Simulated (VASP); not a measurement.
# From an unnamed-code input to VASP: SrTe (strained rocksalt)

Unnamed-code input

```yaml
crystal:
  lattice:
    - [0.0, 3.3527582036, 3.3359944125]
    - [3.3527582036, 0.0, 3.3359944125]
    - [3.3527582036, 3.3527582036, 0.0]
  atoms:
    - { symbol: Sr, position: [0.0, 0.0, 0.0] }
    - { symbol: Te, position: [0.5, 0.5, 0.5] }
kpoints:
  mp_grid: { grid: [6, 6, 6] }
  band_path:
    path:
      - [0.0, 0.0, 0.0]
      - [0.5, 0.0, 0.5]
      - [0.625, 0.25, 0.625]
      - [0.375, 0.375, 0.75]
      - [0.5, 0.5, 0.5]
      - [0.5, 0.25, 0.75]
    npoints: 1
hamiltonian:
  xc: pbe
scf:
  occupations: { method: fermi_dirac, width: 0.02 }
  n_extra_bands: 4
output:
  forces: true
  stress: true
  eigenvalues: true
```

Question: Which VASP files do the same job?

Answer: 

INCAR

```
ENCUT = 520
IBRION = -1
GGA = PE
LASPH = .TRUE.
SIGMA = 0.02
NBANDS = 15
NSW = 0
LCHARG = .TRUE.
ISMEAR = -1
LWAVE = .FALSE.
NELM = 120
LREAL = .FALSE.
LELF = .TRUE.
PREC = Accurate
EDIFF = 1E-7
ISIF = 2
```

KPOINTS

```
KPOINTS created by Atomic Simulation Environment
0
Gamma
6 6 6
0 0 0
```

KPOINTS_OPT

```
special points
6
Reciprocal
0.0000000000 0.0000000000 0.0000000000 1
0.5000000000 0.0000000000 0.5000000000 1
0.6250000000 0.2500000000 0.6250000000 1
0.3750000000 0.3750000000 0.7500000000 1
0.5000000000 0.5000000000 0.5000000000 1
0.5000000000 0.2500000000 0.7500000000 1
```

POSCAR

```
Sr Te
 1.0000000000000000
     0.0000000000000000    3.3527582036000001    3.3359944124999998
     3.3527582036000001    0.0000000000000000    3.3359944124999998
     3.3527582036000001    3.3527582036000001    0.0000000000000000
 Sr  Te
   1   1
Cartesian
  0.0000000000000000  0.0000000000000000  0.0000000000000000
  3.3527582036000001  3.3527582036000001  3.3359944124999998
```

VASP ran with the recommended PBE PAW datasets (16 valence electrons in the cell). Other inputs would serve too.

```csv
,unnamed code,VASP
gap between bands v and c,1.75 eV,1.73 eV
least direct gap,2.47 eV,2.46 eV
pressure,0.4 GPa,0.5 GPa
```

The two codes use different PAW datasets and cutoffs. VASP's cell holds 16 valence electrons and the unnamed code's 26. The unnamed code's stress includes a Pulay correction; VASP's doesn't.

The PBE single point behind this (2 atoms in its input) took 49 s on one MPI rank of Intel Xeon Platinum 8488C. The command was `mpirun -np 1 vasp_std`. The host was shared, so the time is rough.
